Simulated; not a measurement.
The system is SnSe.

```
Sn Se
1.0
     0.00000    3.39084    3.39084
     3.39084    0.00000    3.39084
     3.39084    3.39084    0.00000
Sn Se
1 1
Direct
  0.00000 0.00000 0.00000
  0.75000 0.75000 0.75000
```

The cell was built by a generator and needn't be a form met in nature.

- Program: an electronic-structure code
- Task: single point
- Functional: PBE
- Potentials or basis: all-electron LAPW, scalar-relativistic
- Cutoff: 203 eV (chosen from the basis error)
- Basis error allowed: 0.001 eV/atom
- k mesh: 7 × 7 × 7
- Occupations: fermi-dirac, width 0.05 eV
- Spin: no spin polarisation

On this cell: pressure 0.0 GPa; largest force zero by symmetry; band gap on the k mesh 0.30 eV, indirect (least direct gap 0.74 eV).

The same run follows on a disturbed copy (atoms moved at random, drawn with an rms of 0.05 Å):

```
Sn Se
1.0
     0.00000    3.39084    3.39084
     3.39084    0.00000    3.39084
     3.39084    3.39084    0.00000
Sn Se
1 1
Direct
  0.00166 0.00614 0.99985
  0.75355 0.73023 0.75952
```

Problem. What does the disturbed cell give?

Solution. The energy moves by +6.4 meV/atom; pressure 0.0 GPa; largest force 0.249 eV/Å; band gap on the k mesh 0.24 eV, indirect (least direct gap 0.75 eV).

Forces in eV/Å, atoms in the order of the input:
```
Sn  -0.132  0.102 -0.185
Se   0.132 -0.102  0.185
```

Stress tensor (GPa, compression positive):
```
 0.04 -0.51  0.25
-0.51  0.04 -0.34
 0.25 -0.34  0.02
```

Caveats: spin-orbit coupling is left out, which moves the levels of the heavy elements; an odd mesh through Γ misses points on the zone boundary, where band edges often lie.

Run times: of two timed runs behind this (PBE single point; inputs of 2 atoms), the shorter took 14 s of wall time and the longer 1.9 min, on one thread of Arm Neoverse V1. Launch command: `dft run input.yaml --threads 1 --pin off --max-ram 3072MiB --backend cpu --events-out ev --progress --plain --runs-dir out`. The hosts were shared with other jobs. The program was a development build.
